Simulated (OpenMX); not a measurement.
# BAs (Pm-3m) in OpenMX: notebook

Runs on BAs. Level: PBE. Tasks: band structure.

Everything below comes from runs of OpenMX 3.8.5. Logs are shortened: lines on timing, memory, paths and dates and some standing lists are left out, and cuts for length are marked.

## Step 1: Starting point

It takes space group Pm-3m (No. 221, cubic). The conventional cell has a = 2.895 Å, b = 2.895 Å, c = 2.895 Å, α = 90.00°, β = 90.00°, γ = 90.00°. Around B (site symmetry m-3m) lie 8 As at 2.51 Å. As (site symmetry m-3m) is surrounded by 8 B at 2.51 Å.

The cell was built by a generator and needn't be a form met in nature.

## Step 2: Band structure, PBE

BAs.dat

```
System.CurrrentDirectory             ./
System.Name                          BAs
DATA.PATH                            ./DFT_DATA13
level.of.stdout                      1
level.of.fileout                     0
Species.Number                       2
<Definition.of.Atomic.Species
  B   B7.0-s2p2d1            B_PBE13
  As  As7.0-s3p2d2           As_PBE13
Definition.of.Atomic.Species>

Atoms.Number                         2
Atoms.SpeciesAndCoordinates.Unit     FRAC
<Atoms.SpeciesAndCoordinates
    1  B     0.5000000000    0.5000000000    0.5000000000   1.500  1.500
    2  As    0.0000000000    0.0000000000    0.0000000000   7.500  7.500
Atoms.SpeciesAndCoordinates>

Atoms.UnitVectors.Unit               Ang
<Atoms.UnitVectors
     2.8947114898    0.0000000000    0.0000000000
     0.0000000000    2.8947114898    0.0000000000
     0.0000000000    0.0000000000    2.8947114898
Atoms.UnitVectors>

scf.XcType                           GGA-PBE
scf.SpinPolarization                 off
scf.ElectronicTemperature            580.226
scf.energycutoff                     500.0
scf.maxIter                          100
scf.EigenvalueSolver                 band
scf.Kgrid                            7 7 7
scf.Mixing.Type                      rmm-diisk
scf.Init.Mixing.Weight               0.05
scf.Min.Mixing.Weight                0.001
scf.Max.Mixing.Weight                0.3
scf.Mixing.History                   25
scf.Mixing.StartPulay                8
scf.criterion                        1.0e-8
scf.stress.tensor                    on
MD.Type                              nomd
Band.dispersion                      on
Band.Nkpath                          6
<Band.kpath
    8   0.000000  0.000000  0.000000    0.000000  0.500000  0.000000  G X
    8   0.000000  0.500000  0.000000    0.500000  0.500000  0.000000  X M
   11   0.500000  0.500000  0.000000    0.000000  0.000000  0.000000  M G
   14   0.000000  0.000000  0.000000    0.500000  0.500000  0.500000  G R
   11   0.500000  0.500000  0.500000    0.000000  0.500000  0.000000  R X
    8   0.500000  0.500000  0.000000    0.500000  0.500000  0.500000  M R
Band.kpath>
```

Potentials or basis: OpenMX 2013 PBE set, B7.0-s2p2d1, As7.0-s3p2d2, grid cutoff 500 Ry.

On the command line:

```console
> openmx BAs.dat -nt 1 > BAs.std
```

BAs.out:

```text
Required cutoff energy (Ryd) for 3D-grids = 500.0000
      Used cutoff energy (Ryd) for 3D-grids = 527.7296, 527.7296, 527.7296
  Num. of grids of a-, b-, and c-axes = 40, 40, 40

  Num.Grid1.    40
  Num.Grid2.    40
  Num.Grid3.    40

  Cell_Volume =    163.686311391987 (Bohr^3)
  GridVol     =      0.002557598615 (Bohr^3)
  Cell vectors (bohr) of the grid cell (gtv)
    gtv_a =  0.136755288293,  0.000000000000,  0.000000000000
    gtv_b =  0.000000000000,  0.136755288293,  0.000000000000
    gtv_c =  0.000000000000,  0.000000000000,  0.136755288293
    |gtv_a| =  0.136755288293
    |gtv_b| =  0.136755288293
    |gtv_c| =  0.136755288293

***********************************************************

***********************************************************
                  SCF history at MD= 1
***********************************************************

   SCF=   1  NormRD=  1.000000000000  Uele= -18.118571261465
   SCF=   2  NormRD=  0.590560989937  Uele= -18.164150840520
   SCF=   3  NormRD=  0.490405876223  Uele= -18.220692777658
   SCF=   4  NormRD=  0.235817716186  Uele= -18.372811831879
   SCF=   5  NormRD=  0.115762987936  Uele= -18.458266412606
   SCF=   6  NormRD=  0.074523113510  Uele= -18.489871196390
   SCF=   7  NormRD=  0.051865983644  Uele= -18.503035686012
   SCF=   8  NormRD=  0.036522156938  Uele= -18.509292350052
   SCF=   9  NormRD=  0.003790079350  Uele= -18.516367715205
   SCF=  10  NormRD=  0.000324326957  Uele= -18.517940071436
   SCF=  11  NormRD=  0.000038691300  Uele= -18.517763452091
   SCF=  12  NormRD=  0.000001025622  Uele= -18.517766066958
   SCF=  13  NormRD=  0.000000011424  Uele= -18.517765501451
   SCF=  14  NormRD=  0.000000000112  Uele= -18.517765512086
   SCF=  15  NormRD=  0.000000000003  Uele= -18.517765512181

***********************************************************
        Total energy (Hartree) at MD = 1
***********************************************************

  Uele.        -18.517765512181

  Ukin.        103.557946974670
  UH0.       -1288.191464216784
  UH1.           0.003096375705
  Una.        -104.881566450134
  Unl.           1.478134602956
  Uxc0.         -9.194633885624
  Uxc1.         -9.194633885624
  Ucore.      1197.542251121548
  Uhub.          0.000000000000
  Ucs.           0.000000000000
  Uzs.           0.000000000000
  Uzo.           0.000000000000
[... 91 lines left out ...]
    4   -1.51840792838661  -1.51840792838661
    5   -1.51840790304080  -1.51840790304080
    6   -0.78281767407254  -0.78281767407254
[... 10 lines left out ...]
   17    0.59941935070612   0.59941935070612
   18    0.59941939634354   0.59941939634354
   [... 14 higher levels ...]

***********************************************************
                   Mulliken populations
***********************************************************

  Total spin moment (muB)   0.000000000

                    Up spin      Down spin     Sum           Diff
      1    B      1.225543567  1.225543567   2.451087134   0.000000000
      2   As      7.774456433  7.774456433  15.548912866   0.000000000

 Sum of MulP: up   =     9.00000 down          =     9.00000
              total=    18.00000 ideal(neutral)=    18.00000

  Decomposed Mulliken populations

    1    B          Up spin      Down spin     Sum           Diff
            multiple
  s           0    0.578367516  0.578367516   1.156735032   0.000000000
   sum over m      0.578367516  0.578367516   1.156735032   0.000000000
  s           1   -0.013172359 -0.013172359  -0.026344719   0.000000000
   sum over m     -0.013172359 -0.013172359  -0.026344719   0.000000000
   sum over m+mul  0.565195156  0.565195156   1.130390313   0.000000000
  px          0    0.229756355  0.229756355   0.459512710   0.000000000
  py          0    0.229756337  0.229756337   0.459512675   0.000000000
  pz          0    0.229756346  0.229756346   0.459512692   0.000000000
   sum over m      0.689269038  0.689269038   1.378538077   0.000000000
  px          1   -0.027791324 -0.027791324  -0.055582649   0.000000000
  py          1   -0.027791470 -0.027791470  -0.055582941   0.000000000
  pz          1   -0.027791457 -0.027791457  -0.055582914   0.000000000
   sum over m     -0.083374252 -0.083374252  -0.166748504   0.000000000
   sum over m+mul  0.605894786  0.605894786   1.211789573   0.000000000
  d3z^2-r^2   0    0.009065748  0.009065748   0.018131497   0.000000000
  dx^2-y^2    0    0.009065752  0.009065752   0.018131504   0.000000000
  dxy         0    0.012107360  0.012107360   0.024214719   0.000000000
  dxz         0    0.012107358  0.012107358   0.024214715   0.000000000
  dyz         0    0.012107407  0.012107407   0.024214813   0.000000000
   sum over m      0.054453624  0.054453624   0.108907248   0.000000000
   sum over m+mul  0.054453624  0.054453624   0.108907248   0.000000000

    2   As          Up spin      Down spin     Sum           Diff
            multiple
  s           0    0.922830641  0.922830641   1.845661283   0.000000000
   sum over m      0.922830641  0.922830641   1.845661283   0.000000000
  s           1    0.036234929  0.036234929   0.072469857   0.000000000
   sum over m      0.036234929  0.036234929   0.072469857   0.000000000
  s           2    0.007952921  0.007952921   0.015905843   0.000000000
   sum over m      0.007952921  0.007952921   0.015905843   0.000000000
   sum over m+mul  0.967018491  0.967018491   1.934036983   0.000000000
  px          0    0.454885281  0.454885281   0.909770563   0.000000000
  py          0    0.454886246  0.454886246   0.909772491   0.000000000
  pz          0    0.454886125  0.454886125   0.909772249   0.000000000
   sum over m      1.364657652  1.364657652   2.729315303   0.000000000
  px          1    0.000286145  0.000286145   0.000572289   0.000000000
  py          1    0.000285968  0.000285968   0.000571935   0.000000000
  pz          1    0.000286002  0.000286002   0.000572004   0.000000000
   sum over m      0.000858114  0.000858114   0.001716229   0.000000000
   sum over m+mul  1.365515766  1.365515766   2.731031532   0.000000000
  d3z^2-r^2   0    0.999899874  0.999899874   1.999799747   0.000000000
  dx^2-y^2    0    0.999899873  0.999899873   1.999799747   0.000000000
  dxy         0    0.999822812  0.999822812   1.999645623   0.000000000
  dxz         0    0.999822812  0.999822812   1.999645624   0.000000000
  dyz         0    0.999822812  0.999822812   1.999645623   0.000000000
   sum over m      4.999268182  4.999268182   9.998536365   0.000000000
  d3z^2-r^2   1    0.064646847  0.064646847   0.129293693   0.000000000
  dx^2-y^2    1    0.064646758  0.064646758   0.129293515   0.000000000
  dxy         1    0.104453324  0.104453324   0.208906647   0.000000000
  dxz         1    0.104453316  0.104453316   0.208906631   0.000000000
  dyz         1    0.104453750  0.104453750   0.208907500   0.000000000
   sum over m      0.442653993  0.442653993   0.885307987   0.000000000
   sum over m+mul  5.441922176  5.441922176  10.883844351   0.000000000

***********************************************************
       xyz-coordinates (Ang) and forces (Hartree/Bohr)
***********************************************************

<coordinates.forces
  2
    1     B     1.44736   1.44736   1.44736  -0.000000000049  0.000000000000  0.000000000000
    2    As     0.00000   0.00000   0.00000   0.000000000049  0.000000000000  0.000000000000
coordinates.forces>

***********************************************************
       Fractional coordinates of the final structure
***********************************************************

     1      B     0.50000000000000   0.50000000000000   0.50000000000000
     2     As     0.00000000000000   0.00000000000000   0.00000000000000
```

BAs.std:

```text
*******************************************************
 Welcome to OpenMX   Ver. 3.8.5
 Copyright (C), 2002-2014, T. Ozaki
 OpenMX comes with ABSOLUTELY NO WARRANTY.
 This is free software, and you are welcome to
 redistribute it under the constitution of the GNU-GPL.
*******************************************************
[... 224 lines left out ...]
  Uzs   =       0.000000000000
  Uzo   =       0.000000000000
  Uef   =       0.000000000000
  UvdW  =       0.000000000000
  Utot  =    -108.880869363286

*******************************************************
             MD or geometry opt. at MD = 1
*******************************************************

outputting data on grids to files...

The calculation was normally finished.
```

Wall time 2 min (1 thread of Arm Neoverse V1, shared host); peak memory 1 GiB.

Results:

```
Free energy             : -2962.8073 eV
Pressure                : 5.6 GPa
Band gap along the path : none (metal or under the smearing width)
Mulliken charges        : B +0.55; As -0.55 e
```

Levels at the corners of the path, in eV from the Fermi level:
| point | band 6 | band 7 | band 8 | band 9 | band 10 | band 11 | band 12 | band 13 |
| --- | --- | --- | --- | --- | --- | --- | --- | --- |
| Γ | -16.38 | -1.07 | -1.07 | -1.07 | 0.06 | 5.52 | 5.52 | 9.57 |
| X | -13.29 | -10.59 | 2.72 | 2.72 | 3.23 | 3.23 | 3.84 | 4.98 |
| M | -10.10 | -7.31 | -7.31 | -5.78 | 4.12 | 5.27 | 7.77 | 7.77 |
| Γ | -16.38 | -1.07 | -1.07 | -1.07 | 0.06 | 5.52 | 5.52 | 9.57 |
| R | -7.35 | -3.43 | -3.43 | -3.43 | -2.61 | -2.36 | -2.36 | -2.36 |
| X|M | -13.29 | -10.59 | 2.72 | 2.72 | 3.23 | 3.23 | 3.84 | 4.98 |
| R | -7.35 | -3.43 | -3.43 | -3.43 | -2.61 | -2.36 | -2.36 | -2.36 |

Caveat: the basis has few d functions beyond the semicore shells, which can make volumes several per cent too large; Mulliken charges move with the basis; the basis of atomic orbitals isn't converged, which shifts pressures, moduli and gaps.

## Step 3: Band structure, PBE

This run uses another cell than the first one, of 12.63 Å³/atom, 1.042 times its volume.

BAs.dat: that of step 2 with these lines changed.

```diff
@@ -20,5 +20,5 @@
 <Atoms.UnitVectors
-     2.8947114898    0.0000000000    0.0000000000
-     0.0000000000    2.8947114898    0.0000000000
-     0.0000000000    0.0000000000    2.8947114898
+     2.9343700000    0.0000000000    0.0000000000
+     0.0000000000    2.9343700000    0.0000000000
+     0.0000000000    0.0000000000    2.9343700000
 Atoms.UnitVectors>
```

Potentials or basis: OpenMX 2013 PBE set, B7.0-s2p2d1, As7.0-s3p2d2, grid cutoff 500 Ry.

On the command line:

```console
> openmx BAs.dat -nt 1 > BAs.std
```

It took 1.9 min on 1 thread of Arm Neoverse V1, shared host; peak memory 0.99 GiB.

Results (log left out):

* Free energy: -2962.8290 eV
* Pressure: 1.0 GPa
* Band gap along the path: none (metal or under the smearing width)
* Mulliken charges: B +0.51; As -0.51 e

Levels at the corners of the path, in eV from the Fermi level:
| point | band 7 | band 8 | band 9 | band 10 | band 11 | band 12 |
| --- | --- | --- | --- | --- | --- | --- |
| Γ | -1.08 | -1.08 | -1.08 | -0.38 | 5.51 | 5.51 |
| X | -10.32 | 2.62 | 2.62 | 3.01 | 3.01 | 3.50 |
| M | -7.07 | -7.07 | -5.74 | 3.97 | 4.91 | 7.38 |
| Γ | -1.08 | -1.08 | -1.08 | -0.38 | 5.51 | 5.51 |
| R | -3.35 | -3.35 | -3.35 | -2.76 | -2.24 | -2.24 |
| X|M | -10.32 | 2.62 | 2.62 | 3.01 | 3.01 | 3.50 |
| R | -3.35 | -3.35 | -3.35 | -2.76 | -2.24 | -2.24 |

Caveat: the basis has few d functions beyond the semicore shells, which can make volumes several per cent too large; Mulliken charges move with the basis; the basis of atomic orbitals isn't converged, which shifts pressures, moduli and gaps.

## Step 4: Band structure, PBE

This run uses another cell than the first one, of 13.14 Å³/atom, 1.083 times its volume.

BAs.dat: that of step 3 with these lines changed.

```diff
@@ -20,5 +20,5 @@
 <Atoms.UnitVectors
-     2.9343700000    0.0000000000    0.0000000000
-     0.0000000000    2.9343700000    0.0000000000
-     0.0000000000    0.0000000000    2.9343700000
+     2.9729845598    0.0000000000    0.0000000000
+     0.0000000000    2.9729845598    0.0000000000
+     0.0000000000    0.0000000000    2.9729845598
 Atoms.UnitVectors>
```

On the command line:

```console
> openmx BAs.dat -nt 1 > BAs.std
```

Wall time 1.8 min (1 thread of Arm Neoverse V1, shared host); peak memory 0.96 GiB.

It converged, with:

```
Free energy             : -2962.8216 eV
Pressure                : -3.0 GPa
Band gap along the path : none (metal or under the smearing width)
Mulliken charges        : B +0.47; As -0.47 e
```

Levels at the corners of the path, in eV from the Fermi level:
```tsv
point	band 6	band 7	band 8	band 9	band 10	band 11	band 12	band 13
Γ	-15.71	-1.09	-1.09	-1.09	-0.78	5.51	5.51	8.63
X	-12.89	-10.07	2.52	2.52	2.80	2.80	3.18	4.16
M	-10.13	-6.85	-6.85	-5.70	3.82	4.58	7.01	7.01
Γ	-15.71	-1.09	-1.09	-1.09	-0.78	5.51	5.51	8.63
R	-7.78	-3.27	-3.27	-3.27	-2.90	-2.14	-2.14	-2.14
X|M	-12.89	-10.07	2.52	2.52	2.80	2.80	3.18	4.16
R	-7.78	-3.27	-3.27	-3.27	-2.90	-2.14	-2.14	-2.14
```

Caveat: the basis has few d functions beyond the semicore shells, which can make volumes several per cent too large; Mulliken charges move with the basis; the basis of atomic orbitals isn't converged, which shifts pressures, moduli and gaps.

## Step 5: Band structure, PBE

This run uses another cell than the first one, of 13.64 Å³/atom, 1.125 times its volume.

BAs.dat: that of step 4 with these lines changed.

```diff
@@ -20,5 +20,5 @@
 <Atoms.UnitVectors
-     2.9729845598    0.0000000000    0.0000000000
-     0.0000000000    2.9729845598    0.0000000000
-     0.0000000000    0.0000000000    2.9729845598
+     3.0106212712    0.0000000000    0.0000000000
+     0.0000000000    3.0106212712    0.0000000000
+     0.0000000000    0.0000000000    3.0106212712
 Atoms.UnitVectors>
```

On the command line:

```console
> openmx BAs.dat -nt 1 > BAs.std
```

Wall time 1.7 min (1 thread of Arm Neoverse V1, shared host); peak memory 0.93 GiB.

It converged, with:

```
Free energy             : -2962.7907 eV
Pressure                : -6.7 GPa
Band gap along the path : none (metal or under the smearing width)
Mulliken charges        : B +0.43; As -0.43 e
```

Levels at the corners of the path, in eV from the Fermi level:
| point | band 6 | band 7 | band 8 | band 9 | band 10 | band 11 | band 12 | band 13 |
| --- | --- | --- | --- | --- | --- | --- | --- | --- |
| Γ | -15.41 | -1.14 | -1.10 | -1.10 | -1.10 | 5.51 | 5.51 | 8.21 |
| X | -12.72 | -9.84 | 2.44 | 2.44 | 2.61 | 2.61 | 2.90 | 3.79 |
| M | -10.14 | -6.64 | -6.64 | -5.66 | 3.68 | 4.28 | 6.68 | 6.68 |
| Γ | -15.41 | -1.14 | -1.10 | -1.10 | -1.10 | 5.51 | 5.51 | 8.21 |
| R | -7.96 | -3.19 | -3.19 | -3.19 | -3.02 | -2.04 | -2.04 | -2.04 |
| X|M | -12.72 | -9.84 | 2.44 | 2.44 | 2.61 | 2.61 | 2.90 | 3.79 |
| R | -7.96 | -3.19 | -3.19 | -3.19 | -3.02 | -2.04 | -2.04 | -2.04 |

Caveat: the basis has few d functions beyond the semicore shells, which can make volumes several per cent too large; Mulliken charges move with the basis; the basis of atomic orbitals isn't converged, which shifts pressures, moduli and gaps.

## Step 6: The runs side by side

```tsv
cell	pressure (GPa)
Pm-3m, 12.13 Å³/atom	5.6
Pm-3m, 12.63 Å³/atom	1.0
Pm-3m, 13.14 Å³/atom	-3.0
Pm-3m, 13.64 Å³/atom	-6.7
```

Alike in all rows: task band structure; level PBE; potentials or basis OpenMX 2013 PBE set, B7.0-s2p2d1, As7.0-s3p2d2, grid cutoff 500 Ry; no spin polarisation; k mesh 7 × 7 × 7; smearing fermi-dirac 0.05 eV.

Caveats: the basis has few d functions beyond the semicore shells, which can make volumes several per cent too large; the basis of atomic orbitals isn't converged, which shifts pressures, moduli and gaps.

Total energies depend on the potentials used, so only differences within one code and one set of settings carry meaning.
